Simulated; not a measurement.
Input and output for LuP: DFT, PBE, all-electron LAPW, scalar-relativistic.

The cell comes from a relaxation on PAW files under the same functional, begun from a database entry that needn't be the ground state.

Command: `dft run input.yaml --threads 1 --pin off --max-ram 2048MiB --backend cpu --events-out ev --progress --plain --runs-dir out` It took 35 s on 1 thread of Arm Neoverse V1, with other jobs on the host, peak memory 0.45 GiB.

```yaml
crystal:
  lattice:
    - [0.0, 2.7626695854, 2.7626695854]
    - [2.7626695854, 0.0, 2.7626695854]
    - [2.7626695854, 2.7626695854, 0.0]
  atoms:
    - { symbol: Lu, position: [0.0, 0.0, 0.0] }
    - { symbol: P, position: [0.5, 0.5, 0.5] }
kpoints:
  mp_grid: { grid: [13, 13, 13] }
  band_path:
    path:
      - [0.0, 0.0, 0.0]
      - [0.5, 0.0, 0.5]
      - [0.625, 0.25, 0.625]
      - [0.375, 0.375, 0.75]
      - [0.0, 0.0, 0.0]
      - [0.5, 0.5, 0.5]
      - [0.5, 0.25, 0.75]
      - [0.5, 0.0, 0.5]
    npoints: 14
scf:
  occupations: { method: fermi_dirac, width: 0.05 }
hamiltonian:
  xc: pbe
  pseudopotentials: { kind: all_electron, lapw: { basis_error: 0.0005 } }
output:
  forces: true
  stress: true
  eigenvalues: true
  populations: true
```

Output:

```
Lu: projections on atomic orbitals take those of the free atom 1s2 2s2 2p6 3s2 3p6 3d10 4s2 4p6 4d10 4f14 5s2 5p6 5d1 6s2, of charge +0.00 (hamiltonian.pseudopotentials.projection_atoms)
P: projections on atomic orbitals take those of the free atom 1s2 2s2 2p6 3s2 3p3, of charge +0.00 (hamiltonian.pseudopotentials.projection_atoms)
LAPW: plane waves up to 7.735 Å⁻¹, error target 5.0e-4 eV per atom; small_component_spin mean_spin; P in spheres of 1.172 Å, 13 of its electrons in bands, Dirac shells []; Lu in spheres of 1.590 Å, 35 of its electrons in bands, Dirac shells [] (how accurate: hamiltonian.pseudopotentials.lapw.basis_error, Limitations)
Engine: dft
Pseudopotentials: kind: all_electron
Pseudopotential: Lu, LAPW, valence charge 35, lapw/all_electron/scalar/gaussian/Lu, Koelling and Harmon's equation, gaussian nucleus
Pseudopotential: P, LAPW, valence charge 13, lapw/all_electron/scalar/gaussian/P, Koelling and Harmon's equation, gaussian nucleus
Functional definition: PBE
  parameter kappa = 0.804
  parameter beta = 0.06672455060314922
  exchange = pbe_x(kappa = kappa, mu = beta*pi^2/3)
  correlation = pbe_c(beta = beta)
Crystal: 2 atoms, lattice volume = 42.171 Å³
Basis set: ecut = 227.9268962193228 eV, 331 PW (Γ), exchange–correlation at level 2
Bands: 29, of which v1, the nominal top of the filled ones, is band 24 counted from 1 (23 counted from 0)
Symmetry: 48 space group operations
Space group: Fm-3m (ITA 225), of the structure as read, at distance tolerance 3.5e-5 Å
k-points: 84 of 2197
Non-local potential: Lu, projectors of the file, none
Non-local potential: P, projectors of the file, none
Initial density: superposition of atomic densities (chi_scale 0.1, normalization cell, long waves kept (reshape's long-wave potential 0.00 eV rms))
Initial wavefunctions: plane waves of lowest kinetic energy (no species holds an atomic orbital)
Functional: x = pbe(κ = 0.804, μ = 0.2195149727645171), c = pbe(β = 0.06672455060314922)
iter 1 solved again at ethr=2.91e-3 eV; its pass at ethr=1.00e-1 eV (dr2=1.40e0 eV) is discarded
SCF iter   1: F=—  HF=-405555.669865 eV  |F-HF|=—  |Δ(HF+E_count)|=         —  Δρ=4.11e-2  dr2=1.40e0  ethr=2.91e-3  ⟨swp⟩=2.0  Hψ=15391  notcnv=0
preconditioner: auto → Kerker (q_TF=auto, 2.788 Å⁻¹)  [metal: Δε(μ)=0.093 eV  Ē_g=12.750 eV  σ=0.050 eV  W_gap=0.43  n_scr=14 (ndim 8)  ℏωp=30.3 eV  f_vac=0.000  D(μ)=0.11/eV (n_scr^D=0)]
SCF iter   2: F=—  HF=-405555.298066 eV  |F-HF|=—  |Δ(HF+E_count)|=   3.72e-1  Δρ=2.20e-2  dr2=3.96e-1  ethr=2.91e-3  ⟨swp⟩=2.0  Hψ=7141  notcnv=0
SCF iter   3: F=—  HF=-405555.266722 eV  |F-HF|=—  |Δ(HF+E_count)|=   3.13e-2  Δρ=1.61e-2  dr2=2.20e-1  ethr=8.25e-4  ⟨swp⟩=2.0  Hψ=7457  notcnv=0
SCF iter   4: F=—  HF=-405555.186355 eV  |F-HF|=—  |Δ(HF+E_count)|=   8.04e-2  Δρ=8.59e-3  dr2=5.98e-2  ethr=4.59e-4  ⟨swp⟩=2.0  Hψ=7102  notcnv=0
iter 5 solved again at ethr=2.17e-6 eV; its pass at ethr=1.25e-4 eV (dr2=1.04e-3 eV) is discarded
SCF iter   5: F=—  HF=-405555.188674 eV  |F-HF|=—  |Δ(HF+E_count)|=         —  Δρ=1.41e-3  dr2=1.04e-3  ethr=2.17e-6  ⟨swp⟩=2.0  Hψ=12422  notcnv=0
the basis was enlarged: its passes take 4.4 MiB over the memory plan, 1 of 1 planned eigensolver slots
SCF iter   6: F=—  HF=-405555.189011 eV  |F-HF|=—  |Δ(HF+E_count)|=   3.37e-4  Δρ=6.06e-4  dr2=2.30e-4  ethr=2.17e-6  ⟨swp⟩=2.3  Hψ=7172  notcnv=0
SCF iter   7: F=—  HF=-405555.189033 eV  |F-HF|=—  |Δ(HF+E_count)|=   2.13e-5  Δρ=2.14e-4  dr2=3.24e-5  ethr=4.80e-7  ⟨swp⟩=2.0  Hψ=7149  notcnv=0
SCF iter   8: F=—  HF=-405555.189029 eV  |F-HF|=—  |Δ(HF+E_count)|=   3.47e-6  Δρ=6.76e-5  dr2=2.88e-6  ethr=6.74e-8  ⟨swp⟩=2.0  Hψ=7146  notcnv=0
SCF iter   9: F=—  HF=-405555.189030 eV  |F-HF|=—  |Δ(HF+E_count)|=   7.70e-7  Δρ=2.59e-5  dr2=3.22e-7  ethr=6.00e-9  ⟨swp⟩=2.3  Hψ=7174  notcnv=0
SCF iter  10: F=-405555.189030 eV  HF=-405555.189030 eV  |F-HF|=9.31e-9  |Δ(HF+E_count)|=   1.43e-7  Δρ=5.72e-6  dr2=1.11e-8  ethr=6.72e-10  ⟨swp⟩=3.0  Hψ=7454  notcnv=0
SCF 1 converged in 10 iterations: F = -405555.189030 eV  dr2 = 1.11e-8
NSCF: frozen V_eff on 99 k-points
SCF converged after 10 iterations
Free energy (F): -405555.189030 eV
Harris-Foulkes:  -405555.189030 eV  (|F-HF|=9.31e-9)
Internal energy: -405555.187265 eV  (E = F + TS)
E sigma→0 (E₀):  -405555.188148 eV
Entropy (-TS):   -0.001765 eV (-0.882 meV/atom)
Fermi energy:    13.880814 eV
--- Per-component energies (eV) ---
  E_band       = -2603.728313
  E_kinetic    = 448853.128790
  E_xc         = -8842.533498
  E_electrostatic = -845565.782558  (all electrons and nuclei)
  E_smearing   = -0.001765  (= −TS)
  E_closure    = 0.000000  (closes the sum)
  E_atoms      = -405542.179907  (free atoms, spherical and without spin; not in F)
  Σ components = -405555.189030   (vs F -405555.189030, Δ=0.00e0)
  Basis errors (estimates in eV, not in F): energy 1.8e-4 per atom: plane waves 1.6e-4 (8.7e-5 summed), levels above the bands 6.4e-41, relativity 1.8e-8, radial functions 2.0e-5, core shells 2.2e-7; eigenvalues (radial functions only) 7.4e-7; not estimated: angular momenta, meshes, grids; target (lapw.basis_error) 5.0e-4; muffin-tin radii P 1.172 Å, Lu 1.590 Å
--- Forces (eV/Å), atoms counted from 1 ---
  atom   1  Lu    -0.00000000    -0.00000000     0.00000000
  atom   2  P      0.00000000     0.00000000    -0.00000000
  max |Σ_I F_I| component: 2.42e-30 eV/Å
--- Stress (GPa, compression-positive) ---
        0.001009       0.000000       0.000000
        0.000000       0.001009       0.000000
        0.000000       0.000000       0.001009
  P = ⅓ Tr σ = 0.0010 GPa (0.010 kbar)
--- Band table (eV; the first three rows and the last of 84) ---
  k-point 0: bands = ["-172.5797", "-172.5797", "-172.5797", "-172.5700", "-172.5700", "-153.2156", "-103.6846", "-103.6846", "-103.6846", "-41.8072", "-12.4474", "-12.4474", "-12.4474", "2.7903", "9.3323", "9.3323", "9.3323", "9.3840", "9.4384", "9.4384", "9.4384", "14.4402", "14.4402", "14.4402", "15.4915", "15.4915", "15.4915", "16.3223", "16.3223"]
  k-point 1: bands = ["-172.5797", "-172.5797", "-172.5797", "-172.5700", "-172.5700", "-153.2156", "-103.6846", "-103.6846", "-103.6846", "-41.8069", "-12.4581", "-12.4485", "-12.4485", "2.8737", "9.3292", "9.3359", "9.3359", "9.3853", "9.4359", "9.4359", "9.4385", "13.7685", "14.0348", "14.0348", "15.6584", "15.6584", "15.7707", "16.7840", "16.7840"]
  k-point 2: bands = ["-172.5797", "-172.5797", "-172.5797", "-172.5700", "-172.5700", "-153.2156", "-103.6846", "-103.6846", "-103.6846", "-41.8060", "-12.4876", "-12.4517", "-12.4517", "3.1157", "9.3199", "9.3466", "9.3466", "9.3891", "9.4292", "9.4292", "9.4388", "12.6364", "13.3672", "13.3672", "15.9959", "15.9959", "16.0153", "17.7738", "17.7738"]
  k-point 83: bands = ["-172.5797", "-172.5797", "-172.5797", "-172.5700", "-172.5700", "-153.2156", "-103.6846", "-103.6846", "-103.6846", "-41.8001", "-12.5634", "-12.5488", "-12.5110", "4.5802", "9.3521", "9.3857", "9.3934", "9.4142", "9.4146", "9.4233", "9.4366", "10.8522", "11.2900", "11.4859", "16.7750", "17.2087", "17.8019", "19.6026", "19.7635"]
--- Löwdin populations: 2 sites ---
  site symbol       q [e]
     0     Lu     70.5778
     1      P     15.3777
  spilling = 0.000517 (of n_electrons = 86.000000)
```

populations.tsv:

```
# site	symbol	l	j	q
# orbitals = lowdin
# n_electrons = 86.000000
# spilling = 0.000517
# projection_atom_Lu: 1s2 2s2 2p6 3s2 3p6 3d10 4s2 4p6 4d10 4f14 5s2 5p6 5d1 6s2
# projection_atom_P: 1s2 2s2 2p6 3s2 3p3
0	Lu	0_1S	-	2.000000
0	Lu	0_2S	-	1.999988
0	Lu	0_3S	-	1.999841
0	Lu	0_4S	-	1.998339
0	Lu	0_5S	-	1.969768
0	Lu	0_6S	-	0.467842
0	Lu	1_2P	-	6.000000
0	Lu	1_3P	-	5.999999
0	Lu	1_4P	-	5.999947
0	Lu	1_5P	-	5.990741
0	Lu	2_3D	-	10.000000
0	Lu	2_4D	-	9.999965
0	Lu	2_5D	-	2.164810
0	Lu	3_4F	-	13.986554
1	P	0_1S	-	1.999803
1	P	0_2S	-	1.985630
1	P	0_3S	-	1.441044
1	P	1_2P	-	5.997981
1	P	1_3P	-	3.953276
```

Next run (cell and atoms relaxed), as changes to the input before:

```diff
   mp_grid: { grid: [13, 13, 13] }
-  band_path:
-    path:
-      - [0.0, 0.0, 0.0]
-      - [0.5, 0.0, 0.5]
-      - [0.625, 0.25, 0.625]
-      - [0.375, 0.375, 0.75]
-      - [0.0, 0.0, 0.0]
-      - [0.5, 0.5, 0.5]
-      - [0.5, 0.25, 0.75]
-      - [0.5, 0.0, 0.5]
-    npoints: 14
 scf:
   eigenvalues: true
-  populations: true
+relax:
+  f_tol: 0.005
+  max_steps: 12
+  cell: {}
```

Results part of the output:

```
basis re-selected at this cell: Δ(F+E_penalty+E_count) = -1.921e-9 eV, ΔP = +0.000 GPa vs the last step (what re-selecting the basis moved, after the strain that the cell walked since its last selection, with what the two solves' SCF thresholds leave and, on support functions, any second-order correction that the steps lacked; it is no measure of the basis error at this ecutwfc). This SCF's stress stands 1.46e-3 GPa from its target on what of the cell is left free (relax.cell.stress_tol is 5.00e-2 GPa) and its largest allowed force component is 7.23e-31 eV/Å (relax.f_tol is 5.00e-3 eV/Å): within both
SCF converged after 2 iterations
Free energy (F): -405555.189005 eV
Harris-Foulkes:  -405555.189005 eV  (|F-HF|=5.30e-9)
Internal energy: -405555.187240 eV  (E = F + TS)
E sigma→0 (E₀):  -405555.188122 eV
Entropy (-TS):   -0.001765 eV (-0.882 meV/atom)
Fermi energy:    13.880820 eV
--- Per-component energies (eV) ---
  E_band       = -2603.731813
  E_kinetic    = 448853.155447
  E_xc         = -8842.534607
  E_electrostatic = -845565.808080  (all electrons and nuclei)
  E_smearing   = -0.001765  (= −TS)
  E_closure    = 0.000000  (closes the sum)
  E_atoms      = -405542.179907  (free atoms, spherical and without spin; not in F)
  Σ components = -405555.189005   (vs F -405555.189005, Δ=0.00e0)
  Basis errors (estimates in eV, not in F): energy 1.9e-4 per atom: plane waves 1.7e-4 (9.3e-5 summed), levels above the bands 6.4e-41, relativity 2.4e-8, radial functions 2.0e-5, core shells 5.8e-7; eigenvalues (radial functions only) 3.6e-7; not estimated: angular momenta, meshes, grids; target (lapw.basis_error) 5.0e-4; muffin-tin radii P 1.139 Å, Lu 1.540 Å
--- Forces (eV/Å), atoms counted from 1 ---
  atom   1  Lu     0.00000000    -0.00000000    -0.00000000
  atom   2  P      0.00000000    -0.00000000     0.00000000
  max |Σ_I F_I| component: 2.89e-30 eV/Å
--- Stress (GPa, compression-positive) ---
        0.001456      -0.000000      -0.000000
       -0.000000       0.001456      -0.000000
       -0.000000      -0.000000       0.001456
  P = ⅓ Tr σ = 0.0015 GPa (0.015 kbar)
--- Band table (eV; the first three rows and the last of 84) ---
  k-point 0: bands = ["-172.5798", "-172.5798", "-172.5798", "-172.5702", "-172.5702", "-153.2156", "-103.6846", "-103.6846", "-103.6846", "-41.8072", "-12.4474", "-12.4474", "-12.4474", "2.7903", "9.3322", "9.3322", "9.3322", "9.3839", "9.4383", "9.4383", "9.4383", "14.4402", "14.4402", "14.4402", "15.4916", "15.4916", "15.4916", "16.3223", "16.3223"]
  k-point 1: bands = ["-172.5798", "-172.5798", "-172.5798", "-172.5702", "-172.5702", "-153.2156", "-103.6846", "-103.6846", "-103.6846", "-41.8069", "-12.4581", "-12.4486", "-12.4486", "2.8737", "9.3291", "9.3358", "9.3358", "9.3852", "9.4358", "9.4358", "9.4384", "13.7685", "14.0348", "14.0348", "15.6585", "15.6585", "15.7707", "16.7840", "16.7840"]
  k-point 2: bands = ["-172.5798", "-172.5798", "-172.5798", "-172.5702", "-172.5702", "-153.2156", "-103.6846", "-103.6846", "-103.6846", "-41.8061", "-12.4876", "-12.4517", "-12.4517", "3.1157", "9.3198", "9.3465", "9.3465", "9.3890", "9.4291", "9.4291", "9.4387", "12.6364", "13.3672", "13.3672", "15.9959", "15.9959", "16.0153", "17.7738", "17.7738"]
  k-point 83: bands = ["-172.5798", "-172.5798", "-172.5798", "-172.5702", "-172.5702", "-153.2156", "-103.6846", "-103.6846", "-103.6846", "-41.8001", "-12.5634", "-12.5489", "-12.5110", "4.5802", "9.3520", "9.3855", "9.3933", "9.4141", "9.4145", "9.4231", "9.4364", "10.8522", "11.2900", "11.4859", "16.7750", "17.2087", "17.8019", "19.6026", "19.7635"]
--- Relaxed structure (1 steps of the walk, 1 accepted, 1 SCFs on fresh bases) ---
  F+E_penalty+E_count = -405555.18900466 eV   max|allowed force component| = 7.231e-31 eV/Å   (the final SCF, on the basis selected at the relaxed cell)
  cell:  # Å, volume = 42.1713 Å³
    - [0.0, 2.7626695854, 2.7626695854]
    - [2.7626695854, 0.0, 2.7626695854]
    - [2.7626695854, 2.7626695854, 0.0]
  atoms:
    - { symbol: Lu, position: [0.0, 0.0, 0.0] }
    - { symbol: P, position: [0.5, 0.5, 0.5] }
```

Next run (no relativity), as changes to the input before:

```diff
   mp_grid: { grid: [13, 13, 13] }
+  band_path:
+    path:
+      - [0.0, 0.0, 0.0]
+      - [0.5, 0.0, 0.5]
+      - [0.625, 0.25, 0.625]
+      - [0.375, 0.375, 0.75]
+      - [0.0, 0.0, 0.0]
+      - [0.5, 0.5, 0.5]
+      - [0.5, 0.25, 0.75]
+      - [0.5, 0.0, 0.5]
+    npoints: 8
 scf:
   xc: pbe
-  pseudopotentials: { kind: all_electron, lapw: { basis_error: 0.0005 } }
+  pseudopotentials:
+    kind: all_electron
+    lapw: { basis_error: 0.0005 }
+    relativity: none
 output:
   eigenvalues: true
-relax:
-  f_tol: 0.005
-  max_steps: 12
-  cell: {}
+  populations: true
```

Command: `dft run input.yaml --threads 1 --pin off --max-ram 2048MiB --backend cpu --events-out ev --progress --plain --runs-dir out` It took 32 s on 1 thread of Arm Neoverse V1, with other jobs on the host, peak memory 0.45 GiB.

Results part of the output:

```
SCF 1 converged in 10 iterations: F = -386323.685566 eV  dr2 = 9.96e-9
NSCF: frozen V_eff on 57 k-points
SCF converged after 10 iterations
Free energy (F): -386323.685566 eV
Harris-Foulkes:  -386323.685566 eV  (|F-HF|=2.91e-9)
Internal energy: -386323.683613 eV  (E = F + TS)
E sigma→0 (E₀):  -386323.684589 eV
Entropy (-TS):   -0.001953 eV (-0.976 meV/atom)
Fermi energy:    13.939316 eV
--- Per-component energies (eV) ---
  E_band       = -2630.597745
  E_kinetic    = 386209.354567
  E_xc         = -8430.266340
  E_electrostatic = -764102.771841  (all electrons and nuclei)
  E_smearing   = -0.001953  (= −TS)
  E_closure    = 0.000000  (closes the sum)
  E_atoms      = -386310.162537  (free atoms, spherical and without spin; not in F)
  Σ components = -386323.685566   (vs F -386323.685566, Δ=0.00e0)
  Basis errors (estimates in eV, not in F): energy 1.8e-4 per atom: plane waves 1.6e-4 (8.6e-5 summed), levels above the bands 2.5e-49, relativity 0.0e0, radial functions 2.3e-5, core shells 6.6e-7; eigenvalues (radial functions only) 7.5e-7; not estimated: angular momenta, meshes, grids; target (lapw.basis_error) 5.0e-4; muffin-tin radii P 1.177 Å, Lu 1.586 Å
--- Forces (eV/Å), atoms counted from 1 ---
  atom   1  Lu    -0.00000000     0.00000000     0.00000000
  atom   2  P      0.00000000    -0.00000000    -0.00000000
  max |Σ_I F_I| component: 1.28e-30 eV/Å
--- Stress (GPa, compression-positive) ---
        4.525473      -0.000000       0.000000
       -0.000000       4.525473       0.000000
        0.000000       0.000000       4.525473
  P = ⅓ Tr σ = 4.5255 GPa (45.255 kbar)
--- Band table (eV; the first three rows and the last of 84) ---
  k-point 0: bands = ["-173.4554", "-173.4554", "-173.4554", "-173.4418", "-173.4418", "-152.1110", "-103.5258", "-103.5258", "-103.5258", "-30.5929", "-9.8967", "-9.8967", "-9.8967", "3.3837", "5.0173", "5.0188", "5.0188", "5.0188", "5.0481", "5.0481", "5.0481", "14.5473", "14.5473", "14.5473", "15.3832", "15.3832", "15.3832", "16.1536", "16.1536"]
  k-point 1: bands = ["-173.4554", "-173.4554", "-173.4554", "-173.4418", "-173.4418", "-152.1110", "-103.5258", "-103.5258", "-103.5258", "-30.5917", "-9.9127", "-9.8982", "-9.8982", "3.4617", "5.0180", "5.0201", "5.0201", "5.0208", "5.0470", "5.0470", "5.0482", "13.9075", "14.0903", "14.0903", "15.5468", "15.5468", "15.7152", "16.6730", "16.6730"]
  k-point 2: bands = ["-173.4554", "-173.4554", "-173.4554", "-173.4418", "-173.4418", "-152.1110", "-103.5258", "-103.5258", "-103.5258", "-30.5886", "-9.9565", "-9.9026", "-9.9026", "3.6850", "5.0198", "5.0238", "5.0238", "5.0289", "5.0442", "5.0442", "5.0483", "12.8549", "13.3909", "13.3909", "15.8716", "15.8716", "16.0410", "17.7158", "17.7158"]
  k-point 83: bands = ["-173.4554", "-173.4554", "-173.4554", "-173.4418", "-173.4418", "-152.1110", "-103.5258", "-103.5258", "-103.5258", "-30.5669", "-10.0642", "-10.0425", "-9.9891", "4.7108", "5.0287", "5.0306", "5.0322", "5.0340", "5.0404", "5.0411", "5.1759", "11.2691", "11.6136", "11.7823", "16.7083", "17.2997", "18.4160", "19.2683", "19.6010"]
--- Löwdin populations: 2 sites ---
  site symbol       q [e]
     0     Lu     70.5595
     1      P     15.4021
  spilling = 0.000447 (of n_electrons = 86.000000)
```

Next run (no relativity, cell and atoms relaxed), as changes to the input before:

```diff
   mp_grid: { grid: [13, 13, 13] }
-  band_path:
-    path:
-      - [0.0, 0.0, 0.0]
-      - [0.5, 0.0, 0.5]
-      - [0.625, 0.25, 0.625]
-      - [0.375, 0.375, 0.75]
-      - [0.0, 0.0, 0.0]
-      - [0.5, 0.5, 0.5]
-      - [0.5, 0.25, 0.75]
-      - [0.5, 0.0, 0.5]
-    npoints: 8
 scf:
   eigenvalues: true
-  populations: true
+relax:
+  f_tol: 0.005
+  max_steps: 20
+  cell: {}
```

Command: `dft run input.yaml --threads 1 --pin off --max-ram 2048MiB --backend cpu --events-out ev --progress --plain --runs-dir out` It took 98 s on 1 thread of Arm Neoverse V1, with other jobs on the host, peak memory 0.48 GiB.

Results part of the output:

```
basis re-selected at this cell: Δ(F+E_penalty+E_count) = +1.336e-6 eV, ΔP = -0.000 GPa vs the last step (what re-selecting the basis moved, after the strain that the cell walked since its last selection, with what the two solves' SCF thresholds leave and, on support functions, any second-order correction that the steps lacked; it is no measure of the basis error at this ecutwfc). This SCF's stress stands 4.05e-3 GPa from its target on what of the cell is left free (relax.cell.stress_tol is 5.00e-2 GPa) and its largest allowed force component is 1.97e-31 eV/Å (relax.f_tol is 5.00e-3 eV/Å): within both
SCF converged after 2 iterations
Free energy (F): -386323.713545 eV
Harris-Foulkes:  -386323.713545 eV  (|F-HF|=1.16e-10)
Internal energy: -386323.711580 eV  (E = F + TS)
E sigma→0 (E₀):  -386323.712562 eV
Entropy (-TS):   -0.001965 eV (-0.982 meV/atom)
Fermi energy:    13.208830 eV
--- Per-component energies (eV) ---
  E_band       = -4561.438743
  E_kinetic    = 386205.928277
  E_xc         = -8429.417816
  E_electrostatic = -764100.222042  (all electrons and nuclei)
  E_smearing   = -0.001965  (= −TS)
  E_closure    = 0.000000  (closes the sum)
  E_atoms      = -386310.162537  (free atoms, spherical and without spin; not in F)
  Σ components = -386323.713545   (vs F -386323.713545, Δ=0.00e0)
[... lines left out ...]
       -0.000000       0.004053      -0.000000
       -0.000000      -0.000000       0.004053
  P = ⅓ Tr σ = 0.0041 GPa (0.041 kbar)
--- Band table (eV; the first three rows and the last of 84) ---
  k-point 0: bands = ["-314.7105", "-314.7105", "-314.7105", "-174.4263", "-174.4263", "-174.4263", "-174.4125", "-174.4125", "-152.8936", "-104.3109", "-104.3109", "-104.3109", "-31.5481", "-10.8447", "-10.8447", "-10.8447", "2.7915", "4.0492", "4.0547", "4.0547", "4.0547", "4.0770", "4.0770", "4.0770", "13.7152", "13.7152", "13.7152", "14.6442", "14.6442", "14.6442", "15.3592", "15.3592", "18.0267"]
  k-point 1: bands = ["-314.7105", "-314.7105", "-314.7105", "-174.4263", "-174.4263", "-174.4263", "-174.4125", "-174.4125", "-152.8936", "-104.3109", "-104.3109", "-104.3109", "-31.5472", "-10.8576", "-10.8460", "-10.8460", "2.8627", "4.0497", "4.0558", "4.0558", "4.0571", "4.0761", "4.0761", "4.0770", "13.1167", "13.3021", "13.3021", "14.7954", "14.7954", "14.9351", "15.8347", "15.8347", "18.3701"]
  k-point 2: bands = ["-314.7105", "-314.7105", "-314.7105", "-174.4263", "-174.4263", "-174.4263", "-174.4125", "-174.4125", "-152.8936", "-104.3109", "-104.3109", "-104.3109", "-31.5448", "-10.8930", "-10.8496", "-10.8496", "3.0658", "4.0513", "4.0588", "4.0588", "4.0666", "4.0737", "4.0737", "4.0772", "12.1006", "12.6472", "12.6472", "15.1024", "15.1024", "15.2326", "16.8134", "16.8134", "19.1882"]
  k-point 83: bands = ["-314.7105", "-314.7105", "-314.7105", "-174.4263", "-174.4263", "-174.4263", "-174.4125", "-174.4125", "-152.8936", "-104.3109", "-104.3109", "-104.3109", "-31.5280", "-10.9816", "-10.9641", "-10.9201", "3.9221", "4.0611", "4.0625", "4.0630", "4.0638", "4.0720", "4.0727", "4.3166", "10.5728", "10.9061", "11.0792", "15.8733", "16.4314", "17.4469", "18.2522", "18.5308", "22.3600"]
--- Relaxed structure (4 steps of the walk, 3 accepted, 1 SCFs on fresh bases) ---
  F+E_penalty+E_count = -386323.71354466 eV   max|allowed force component| = 1.972e-31 eV/Å   (the final SCF, on the basis selected at the relaxed cell)
  cell:  # Å, volume = 44.2290 Å³
    - [-1.9617182326648018e-33, 2.8068912892020728, 2.8068912892020728]
    - [2.8068912892020728, -3.428229995882564e-33, 2.8068912892020728]
    - [2.8068912892020728, 2.8068912892020728, -2.4839938660366e-33]
  atoms:
    - { symbol: Lu, position: [4.3290486923578027e-48, -4.401285500096789e-48, -7.383633705320639e-48] }
    - { symbol: P, position: [0.5, 0.5, 0.5] }
```
